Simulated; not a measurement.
# MgSiP2: the cell at several levels of theory, part 2 of 2

The system is MgSiP2 as one 8-atom ordering (I-42d) on the zincblende lattice, a generated structure that needn't be the ground state.

Plane waves.

### 3 Relaxing with r2SCAN

The cell of step 2 is the starting point.

input.yaml reads:

```yaml
crystal:
  lattice:
    - [-2.8748655601, 2.8748655601, 5.1284776573]
    - [2.8748655601, -2.8748655601, 5.1284776573]
    - [2.8748655601, 2.8748655601, -5.1284776573]
  atoms:
    - { symbol: Mg, position: [0.0, 0.0, 0.0] }
    - { symbol: P, position: [0.375, 0.4172099749, 0.5422099749] }
    - { symbol: Mg, position: [0.75, 0.25, 0.5] }
    - { symbol: P, position: [0.1672099749, 0.625, 0.0422099749] }
    - { symbol: Si, position: [0.5, 0.5, 0.0] }
    - { symbol: P, position: [0.875, 0.8327900251, 0.4577900251] }
    - { symbol: Si, position: [0.25, 0.75, 0.5] }
    - { symbol: P, position: [0.5827900251, 0.125, -0.0422099749] }
kpoints:
  mp_grid: { grid: [6, 6, 6] }
hamiltonian:
  xc: r2scan
scf:
  occupations: { method: fermi_dirac, width: 0.02 }
relax:
  f_tol: 0.005
  cell: {}
output:
  write_density: true
  write_potential: true
  elf: true
  volumetric_format: npy
```

Launch:

```
$ dft run input.yaml --threads 2 --pin off --max-ram 20275MiB --backend cpu --events-out ev --progress --plain --runs-dir out
```

Standard output:

```text
Engine: dft, x86_64-unknown-linux-gnu
Pseudopotentials: kind: paw
Pseudopotential: Mg, paw, valence charge 10, recommended cutoff 500 eV (meta_gga), Mg.paw
Pseudopotential: P, paw, valence charge 5, recommended cutoff 500 eV (meta_gga), P.paw
Pseudopotential: Si, paw, valence charge 4, recommended cutoff 500 eV (meta_gga), Si.paw
Functional definition: r2SCAN
  parameter k0 = 0.174
  parameter k1 = 0.065
  parameter a1 = 4.9479
  exchange = r2scan_x(k0 = k0, k1 = k1, a1 = a1)
  correlation = r2scan_c
Crystal: 8 atoms, lattice volume = 169.544 Å³
Basis set: ecut = 500 eV, 4267 PW (Γ), exchange–correlation on 192×192×192 points (64 copies of the dense FFT grid, shifted against one another)
Bands: 32, of which v1, the nominal top of the filled ones, is band 24 counted from 1 (23 counted from 0)
Symmetry: 8 space group operations
Space group: I-42d (ITA 122), of the structure as read, at distance tolerance 5.5e-5 Å
k-points: 30 of 216 (time reversal used)
Non-local potential: Mg, projectors of the file, l = 0: 3, l = 1: 2, l = 2: 1
Non-local potential: P, projectors of the file, l = 0: 2, l = 1: 2, l = 2: 2
Non-local potential: Si, projectors of the file, l = 0: 2, l = 1: 2, l = 2: 2
PAW form: soft (Blöchl's): semilocal exchange-correlation on the pseudo side does not see the compensation charge
PAW frozen core: Mg, regenerated for the run's functional (the file was generated under x = pbe(κ = 0.804, μ = 0.2195149727645171), c = pbe(β = 0.06672455060314922))
PAW frozen core: P, regenerated for the run's functional (the file was generated under x = pbe(κ = 0.804, μ = 0.2195149727645171), c = pbe(β = 0.06672455060314922))
PAW frozen core: Si, regenerated for the run's functional (the file was generated under x = pbe(κ = 0.804, μ = 0.2195149727645171), c = pbe(β = 0.06672455060314922))
PAW one-centre angular grid: Mg, 302 points (default); XC on 224 Gauss nodes
PAW one-centre angular grid: P, 302 points (default); XC on 160 Gauss nodes
PAW one-centre angular grid: Si, 302 points (default); XC on 160 Gauss nodes
Initial density: superposition of atomic densities (neutral atoms: chi_scale 0, normalization atom), corrected by the library's trained network
Initial wavefunctions: pseudopotential atomic-orbital guess
Functional: x = r2scan, c = r2scan; τ floored in thin density (d = 2e-4 eV/Å³)
SCF iter   1: F=—  HF=-8171.725036 eV  |F-HF|=—  |Δ(HF+E_count)|=         —  Δρ=4.96e-3  dr2=2.76e-2  dr2_τ=4.15e-2  ethr=1.77e-3  ⟨swp⟩=8.9  Hψ=5346  notcnv=0
preconditioner: auto → Resta (q_TF=auto, 2.211 Å⁻¹)  ε∞=4.2  [insulator: Δε(μ)=1.619 eV  Ē_g=8.996 eV  σ=0.020 eV  W_gap=1.00  n_scr=34 (ndim 8)  ℏωp=16.1 eV  f_vac=0.000  D(μ)=0.00/eV (n_scr^D=0)  ε∞_Penn≈4.2]
SCF iter   2: F=—  HF=-8171.806594 eV  |F-HF|=—  |Δ(HF+E_count)|=   8.16e-2  Δρ=2.59e-3  dr2=8.51e-3  dr2_τ=1.24e-4  ethr=5.76e-5  ⟨swp⟩=3.1  Hψ=2241  notcnv=0  defer=81
SCF iter   3: F=—  HF=-8171.806207 eV  |F-HF|=—  |Δ(HF+E_count)|=   3.87e-4  Δρ=6.95e-4  dr2=6.71e-4  dr2_τ=1.66e-5  ethr=1.77e-5  ⟨swp⟩=3.0  Hψ=1747  notcnv=0  defer=81
SCF iter   4: F=—  HF=-8171.806229 eV  |F-HF|=—  |Δ(HF+E_count)|=   2.25e-5  Δρ=1.22e-4  dr2=3.26e-5  dr2_τ=2.82e-6  ethr=1.40e-6  ⟨swp⟩=2.0  Hψ=1367  notcnv=0  defer=81
SCF iter   5: F=—  HF=-8171.806221 eV  |F-HF|=—  |Δ(HF+E_count)|=   8.04e-6  Δρ=2.55e-5  dr2=1.92e-6  dr2_τ=3.81e-8  ethr=6.79e-8  ⟨swp⟩=2.2  Hψ=1349  notcnv=0  defer=81
SCF iter   6: F=-8171.806222 eV  HF=-8171.806222 eV  |F-HF|=1.77e-8  |Δ(HF+E_count)|=   4.73e-7  Δρ=5.76e-6  dr2=7.34e-8  dr2_τ=2.05e-9  ethr=2.08e-10  ⟨swp⟩=10.6  Hψ=7592  notcnv=0
SCF 1 converged in 6 iterations: F = -8171.806222 eV  dr2 = 7.34e-8
  Residual-converged pass: ⟨swp⟩=1.2  Hψ=1092  notcnv=0  max |occ|·‖R‖ = 7.0e-9 eV (tolerance 1.0e-8 eV)  dr2=7.34e-8  dr2_τ=2.05e-9  dr2_onsite=2.76e-9  max |Δocc| = 0.0e0
relax step   1: F+E_penalty+E_count = -8171.80622193 eV  Δ(F+E_penalty+E_count) = +0.000e0 eV  max|allowed force component| = 7.665e-2 eV/Å  Δτ_max = 0.0000 Å  P = -1.290 GPa  Ω = 169.544 Å³  (6 SCF iters, dr2 threshold 1.00e-7 eV, accepted)
Crystal: 8 atoms, lattice volume = 167.283 Å³
Basis set: ecut = 500 eV, 4211 PW (Γ), exchange–correlation on 192×192×192 points (64 copies of the dense FFT grid, shifted against one another)
Initial density: handed on by an earlier stage of this run
Initial wavefunctions: those handed on with the density
iter 1 solved again at ethr=2.38e-6 eV; its pass at ethr=3.10e-3 eV (dr2=1.14e-3 eV) is discarded
SCF iter   1: F=—  HF=-8171.814373 eV  |F-HF|=—  |Δ(HF+E_count)|=         —  Δρ=6.73e-4  dr2=1.14e-3  dr2_τ=6.17e-4  ethr=2.38e-6  ⟨swp⟩=3.0  Hψ=5267  notcnv=0
preconditioner: auto → Resta (q_TF=auto, 2.216 Å⁻¹)  ε∞=4.2  [insulator: Δε(μ)=1.623 eV  Ē_g=9.051 eV  σ=0.020 eV  W_gap=1.00  n_scr=34 (ndim 8)  ℏωp=16.2 eV  f_vac=0.000  D(μ)=0.00/eV (n_scr^D=0)  ε∞_Penn≈4.2]
SCF iter   2: F=—  HF=-8171.817150 eV  |F-HF|=—  |Δ(HF+E_count)|=   2.78e-3  Δρ=4.43e-4  dr2=4.96e-4  dr2_τ=2.81e-6  ethr=2.38e-6  ⟨swp⟩=2.0  Hψ=1668  notcnv=0
SCF iter   3: F=—  HF=-8171.817083 eV  |F-HF|=—  |Δ(HF+E_count)|=   6.68e-5  Δρ=7.42e-5  dr2=1.09e-5  dr2_τ=3.97e-7  ethr=1.03e-6  ⟨swp⟩=2.0  Hψ=1393  notcnv=0
SCF iter   4: F=—  HF=-8171.817087 eV  |F-HF|=—  |Δ(HF+E_count)|=   4.32e-6  Δρ=2.76e-5  dr2=1.77e-6  dr2_τ=2.16e-8  ethr=2.27e-8  ⟨swp⟩=2.0  Hψ=1393  notcnv=0
SCF iter   5: F=-8171.817088 eV  HF=-8171.817088 eV  |F-HF|=2.42e-8  |Δ(HF+E_count)|=   3.92e-7  Δρ=1.04e-5  dr2=2.52e-7  dr2_τ=6.32e-9  ethr=1.67e-9  ⟨swp⟩=10.7  Hψ=6601  notcnv=0
SCF 2 converged in 5 iterations: F = -8171.817088 eV  dr2 = 2.52e-7
relax step   2: F+E_penalty+E_count = -8171.81708772 eV  Δ(F+E_penalty+E_count) = -1.087e-2 eV  max|allowed force component| = 5.045e-2 eV/Å  Δτ_max = 0.0008 Å  P = -0.236 GPa  Ω = 167.283 Å³  energy of the carried Pulay correction = +2.469e-4 eV  (5 SCF iters, dr2 threshold 8.00e-7 eV, accepted)
Crystal: 8 atoms, lattice volume = 166.870 Å³
Basis set: ecut = 500 eV, 4195 PW (Γ), exchange–correlation on 192×192×192 points (64 copies of the dense FFT grid, shifted against one another)
iter 1 solved again at ethr=3.34e-7 eV; its pass at ethr=3.10e-3 eV (dr2=1.60e-4 eV) is discarded
SCF iter   1: F=—  HF=-8171.817690 eV  |F-HF|=—  |Δ(HF+E_count)|=         —  Δρ=2.52e-4  dr2=1.69e-4  dr2_τ=9.00e-5  ethr=3.34e-7  ⟨swp⟩=4.0  Hψ=5610  notcnv=0
preconditioner: auto → Resta (q_TF=auto, 2.217 Å⁻¹)  ε∞=4.2  [insulator: Δε(μ)=1.624 eV  Ē_g=9.061 eV  σ=0.020 eV  W_gap=1.00  n_scr=34 (ndim 8)  ℏωp=16.3 eV  f_vac=0.000  D(μ)=0.00/eV (n_scr^D=0)  ε∞_Penn≈4.2]
SCF iter   2: F=—  HF=-8171.817815 eV  |F-HF|=—  |Δ(HF+E_count)|=   1.25e-4  Δρ=1.47e-4  dr2=4.77e-5  dr2_τ=3.68e-7  ethr=3.34e-7  ⟨swp⟩=2.2  Hψ=1288  notcnv=0
SCF iter   3: F=—  HF=-8171.817793 eV  |F-HF|=—  |Δ(HF+E_count)|=   2.10e-5  Δρ=2.01e-5  dr2=6.67e-7  dr2_τ=6.56e-8  ethr=9.94e-8  ⟨swp⟩=2.0  Hψ=1363  notcnv=0
SCF iter   4: F=-8171.817794 eV  HF=-8171.817794 eV  |F-HF|=1.62e-8  |Δ(HF+E_count)|=   2.24e-7  Δρ=6.40e-6  dr2=9.57e-8  dr2_τ=1.54e-9  ethr=3.31e-10  ⟨swp⟩=10.8  Hψ=6438  notcnv=0
SCF 3 converged in 4 iterations: F = -8171.817794 eV  dr2 = 9.57e-8
relax step   3: F+E_penalty+E_count = -8171.81779372 eV  Δ(F+E_penalty+E_count) = -7.060e-4 eV  max|allowed force component| = 5.176e-4 eV/Å  Δτ_max = 0.0036 Å  P = +0.007 GPa  Ω = 166.870 Å³  energy of the carried Pulay correction = +2.926e-4 eV  (4 SCF iters, dr2 threshold 1.59e-7 eV, accepted)
Initial wavefunctions: pseudopotential atomic-orbital guess (no wavefunctions were taken with the density)
iter 1 solved again at ethr=3.90e-7 eV; its pass at ethr=3.10e-3 eV (dr2=1.87e-4 eV) is discarded
SCF iter   1: F=—  HF=-8171.817505 eV  |F-HF|=—  |Δ(HF+E_count)|=         —  Δρ=1.06e-5  dr2=1.16e-7  dr2_τ=9.89e-8  ethr=3.90e-7  ⟨swp⟩=4.0  Hψ=8239  notcnv=0
eigensolver tolerance schedule: the retry pair's looser diagonalisation over-reported the residual by 1608.92 of it (diagonalisation noise at 0.25 of the residual, at the tolerance the schedule requests for it); recorded, not acted on — ethr = c·dr2/N_el stays at c = 1.0e-1
preconditioner: auto → Resta (q_TF=auto, 2.217 Å⁻¹)  ε∞=4.2  [insulator: Δε(μ)=1.622 eV  Ē_g=9.060 eV  σ=0.020 eV  W_gap=1.00  n_scr=34 (ndim 8)  ℏωp=16.3 eV  f_vac=0.000  D(μ)=0.00/eV (n_scr^D=0)  ε∞_Penn≈4.2]
SCF iter   2: F=—  HF=-8171.817490 eV  |F-HF|=—  |Δ(HF+E_count)|=   1.55e-5  Δρ=5.93e-6  dr2=4.21e-8  dr2_τ=4.84e-9  ethr=2.42e-10  ⟨swp⟩=3.5  Hψ=2093  notcnv=0
SCF iter   3: F=—  HF=-8171.817490 eV  |F-HF|=—  |Δ(HF+E_count)|=   5.59e-8  Δρ=1.68e-6  dr2=6.26e-9  dr2_τ=3.77e-10  ethr=8.76e-11  ⟨swp⟩=2.0  Hψ=1418  notcnv=0
SCF iter   4: F=—  HF=-8171.817490 eV  |F-HF|=—  |Δ(HF+E_count)|=   2.86e-9  Δρ=5.82e-7  dr2=4.66e-10  dr2_τ=4.41e-11  ethr=1.31e-11  ⟨swp⟩=2.0  Hψ=1418  notcnv=0
SCF iter   5: F=-8171.817490 eV  HF=-8171.817490 eV  |F-HF|=1.09e-11  |Δ(HF+E_count)|=  2.36e-10  Δρ=1.65e-7  dr2=5.00e-11  dr2_τ=2.67e-12  ethr=1.00e-12  ⟨swp⟩=8.9  Hψ=5215  notcnv=0
SCF 4 converged in 5 iterations: F = -8171.817490 eV  dr2 = 5.00e-11
relax step   4: F+E_penalty+E_count = -8171.81748972 eV  Δ(F+E_penalty+E_count) = +3.040e-4 eV  max|allowed force component| = 5.268e-4 eV/Å  Δτ_max = 0.0000 Å  P = +0.007 GPa  Ω = 166.870 Å³  stress off target by 2.21e-2 GPa  SCF on the basis re-selected at this cell (its energy is not comparable with the rows above)  (5 SCF iters)
basis re-selected at this cell: Δ(F+E_penalty+E_count) = +3.040e-4 eV, ΔP = +0.000 GPa vs the last step (what re-selecting the basis moved, of the pressure what is left beyond the Pulay correction that the steps carried, after the strain that the cell walked since its last selection, with what the two solves' SCF thresholds leave and, on support functions, any second-order correction that the steps lacked; it is no measure of the basis error at this ecutwfc). This SCF's stress stands 2.21e-2 GPa from its target on what of the cell is left free (relax.cell.stress_tol is 5.00e-2 GPa) and its largest allowed force component is 5.27e-4 eV/Å (relax.f_tol is 5.00e-3 eV/Å): within both
SCF converged after 5 iterations
Free energy (F): -8171.817490 eV
Harris-Foulkes:  -8171.817490 eV  (|F-HF|=1.09e-11)
Internal energy: -8171.817490 eV  (E = F + TS)
E sigma→0 (E₀):  -8171.817490 eV
Fermi energy:    5.964510 eV
--- Per-component energies (eV) ---
  E_band       = -733.583715
  E_kinetic    = 515.914391
  E_local      = -3931.883598  (includes V_loc(G=0)·N_el)
  E_nonlocal   = 373.714559
  E_hartree    = 1425.956231
  E_xc         = -393.245961
  E_vxc        = -441.760521  (∫ρ·V_xc dr)
  E_paw        = -3934.420239  (= ΣΔE_a)
  E_vpaw       = -122.364880  (= ΣTr[D̂ρ^β])
  E_aug_tail   = 0.000008  (compensation charges beyond the density's cutoff)
  E_vtau       = 20.883805  (kinetic-family band-sum trace: ∫τ·v_τ [+ j·A + Jᵃ·Aᵃ] dr)
  E_ewald      = -2227.284230
  E_core_change = -0.568651  (= ΣΔE_core)
  E_smearing   = -0.000000  (= −TS)
  E_closure    = -0.000000  (closes the sum)
  Σ components = -8171.817490   (vs F -8171.817490, Δ=0.00e0)
--- Forces (eV/Å), atoms counted from 1 ---
  atom   1  Mg     0.00000000     0.00000000    -0.00000000
  atom   2  P      0.00052678     0.00000000     0.00000000
  atom   3  Mg     0.00000000    -0.00000000    -0.00000000
  atom   4  P     -0.00000000     0.00052678     0.00000000
  atom   5  Si    -0.00000000    -0.00000000    -0.00000000
  atom   6  P     -0.00052678    -0.00000000     0.00000000
  atom   7  Si    -0.00000000     0.00000000    -0.00000000
  atom   8  P     -0.00000000    -0.00052678    -0.00000000
  max |Σ_I F_I| component: 5.44e-17 eV/Å
--- Stress (GPa, compression-positive) ---
        0.022124      -0.000000      -0.000000
        0.000000       0.022124       0.000000
        0.000000      -0.000000      -0.022036
  P = ⅓ Tr σ = 0.0074 GPa (0.074 kbar)
--- Band table (eV; the first three rows and the last of 30) ---
  k-point 0: bands = ["-72.5216", "-72.5215", "-37.6583", "-37.6566", "-37.6074", "-37.6074", "-37.6064", "-37.6064", "-7.6833", "-4.6986", "-4.6986", "-4.5279", "-3.3837", "0.2071", "0.8999", "0.8999", "1.2261", "1.9413", "2.3643", "3.4213", "3.4213", "4.8639", "4.8639", "5.1533", "6.7757", "7.9906", "8.6685", "9.3440", "9.3440", "9.4398", "10.6512", "10.6512"]
  k-point 1: bands = ["-72.5216", "-72.5215", "-37.6582", "-37.6567", "-37.6073", "-37.6073", "-37.6065", "-37.6065", "-7.5272", "-5.1409", "-4.8158", "-4.5817", "-2.9197", "-0.2598", "0.8927", "1.3167", "1.7062", "1.7487", "2.6989", "3.4369", "3.5018", "4.1214", "4.7131", "4.7811", "7.2710", "8.7868", "8.8483", "9.3173", "9.6446", "9.7574", "10.3998", "10.4809"]
  k-point 2: bands = ["-72.5215", "-72.5215", "-37.6579", "-37.6571", "-37.6072", "-37.6071", "-37.6067", "-37.6067", "-7.0948", "-5.8247", "-4.9909", "-4.7792", "-2.1547", "-0.8661", "0.9849", "1.3148", "1.5986", "2.6509", "2.7611", "3.6026", "3.8006", "3.9599", "4.4828", "4.6579", "7.9255", "8.4069", "9.1936", "9.3910", "9.6075", "9.7753", "9.9112", "11.2084"]
  k-point 29: bands = ["-72.5215", "-72.5215", "-37.6575", "-37.6575", "-37.6076", "-37.6076", "-37.6063", "-37.6063", "-6.6755", "-6.6755", "-4.7821", "-4.7821", "-1.2263", "-1.2263", "1.6692", "1.6692", "2.2228", "2.2228", "3.1999", "3.1999", "3.2505", "3.2505", "4.5709", "4.5709", "7.4293", "7.4293", "7.4928", "7.4928", "9.6139", "9.6139", "9.8428", "9.8428"]
--- Relaxed structure (3 steps of the walk, 3 accepted, 1 SCFs on fresh bases) ---
  F+E_penalty+E_count = -8171.81748972 eV   max|allowed force component| = 5.268e-4 eV/Å   (the final SCF, on the basis selected at the relaxed cell)
  cell:  # Å, volume = 166.8695 Å³
    - [-2.859913598350759, 2.859913598350759, 5.100482129804988]
    - [2.859913598350759, -2.859913598350759, 5.100482129804988]
    - [2.859913598350759, 2.859913598350759, -5.100482129804988]
  atoms:
    - { symbol: Mg, position: [1.41424287912764e-20, 7.071214395637756e-21, 2.1213643186914187e-20] }
    - { symbol: P, position: [0.37499999999999994, 0.4176862040926824, 0.5426862040926825] }
    - { symbol: Mg, position: [0.75, 0.24999999999999997, 0.5] }
    - { symbol: P, position: [0.16768620409268234, 0.6249999999999999, 0.04268620409268245] }
    - { symbol: Si, position: [0.49999999999999994, 0.49999999999999994, 2.1213643186913772e-20] }
    - { symbol: P, position: [0.875, 0.8323137959073175, 0.4573137959073176] }
    - { symbol: Si, position: [0.24999999999999997, 0.75, 0.5] }
    - { symbol: P, position: [0.5823137959073175, 0.12499999999999989, -0.04268620409268245] }
```

Run time: 39 s. Hardware: 2 threads of AMD EPYC 7R13 (Zen 3), shared host; peak memory 1.1 GiB.

Step by step:

| step | energy change (meV/atom) | largest force (eV/Å) | pressure (GPa) | volume (Å³/atom) |
| --- | --- | --- | --- | --- |
| 1 | 0.0 | 0.0767 | -1.29 | 21.193 |
| 2 | -1.4 | 0.0505 | -0.24 | 20.910 |
| 3 | -1.4 | 0.0005 | 0.01 | 20.859 |
| 4 | -1.4 | 0.0005 | 0.01 | 20.859 |

The table lists every geometry solved, with passes on a fresh basis, whose energies don't compare exactly with the rows above.

```
                       before   after   change
                a (Å)   5.750   5.720  -0.52 %
                c (Å)  10.257  10.201  -0.55 %
     volume (Å³/atom)  21.193  20.859  -1.58 %
shortest distance (Å)   2.267   2.253  -0.59 %
          space group   I-42d   I-42d     same
```

The maps below are laid out on this run's own conventional cell (a, b, c = 5.720, 5.720, 10.201 Å).

Density in a lattice plane of the grid's cell (edges 5.72 and 10.20 Å, at 0.000 of the third edge), which holds Mg and Si.

Ten even steps from '0' (0.02 e/Å³) to '9' (31.50 e/Å³):
```
10000000000000
00000000000000
00000000000000
00000001000000
00000029200000
00000001000000
00000000000000
00000000000000
00000000000000
00000000000000
00000000000000
00000000000000
00000000000000
00000000000000
00000000000000
00000000000000
00000000000000
00000000000000
10000000000000
92000000000002
```
Columns run along the first of these edges and rows up along the second, over one cell in 14 and 20 even steps from the bottom left corner. Atoms in the plane (fractional): Mg at (0.00, 0.00), Mg at (0.50, 0.75), Si at (0.00, 0.50), Si at (0.50, 0.25).

ELF in the same plane.

Ten even steps from ' ' (0.02) to '@' (0.81):
```
==--  ::..          ..::  --
    --**++--..  ..--++**--  
  ..--++**--      --**++--..
      ..::  --==--  ::..    
      ....  ++..==  ....    
  ..--****  --==--  ****--..
::--++##%%++      ++%%##++--
**####**==--..  ..--==**####
--++##==..          ..==##++
##::**++::          ::++**::
--##@@%%++--..  ..--++%%@@##
**%%@@%%##**--::--**##%%@@%%
::--**##%%@@%%**%%@@%%##**--
  ..--++%%@@##--##@@%%++--..
      ::++**::##::**++::    
      ..==##++--++##==..    
  ..--==**####**####**==--..
    ++%%##++--::--++##%%++  
==--  ****--..  ..--****  --
::++  ....          ....  ++
```
Columns run along the first of these edges and rows up along the second, over one cell in 14 and 20 even steps from the bottom left corner. Atoms in the plane (fractional): Mg at (0.00, 0.00), Mg at (0.50, 0.75), Si at (0.00, 0.50), Si at (0.50, 0.25).

Both are smooth fields of the valence electrons: close to the nuclei they are not physical.

Maxima of ELF outside the ion cores: 0.95 on the P–Mg line, 1.0 Å from P; 0.93 on the P–Si line, 1.1 Å from P.

### 4 The cells side by side

What follows sums up all 2 parts.

| level | a (Å) | c (Å) | volume (Å³/atom) | space group | SCF geometries |
| --- | --- | --- | --- | --- | --- |
| PBE | 5.750 | 10.257 | 21.193 | I-42d | 8 |
| r2SCAN | 5.720 | 10.201 | 20.859 | I-42d | 4 |

What this shows: From the start to the first minimum the volume moved by +16.5 %. The volume runs from r2SCAN (least) to PBE (most), a spread of 1.6 %, or 0.5 % in length if all axes shared it alike.
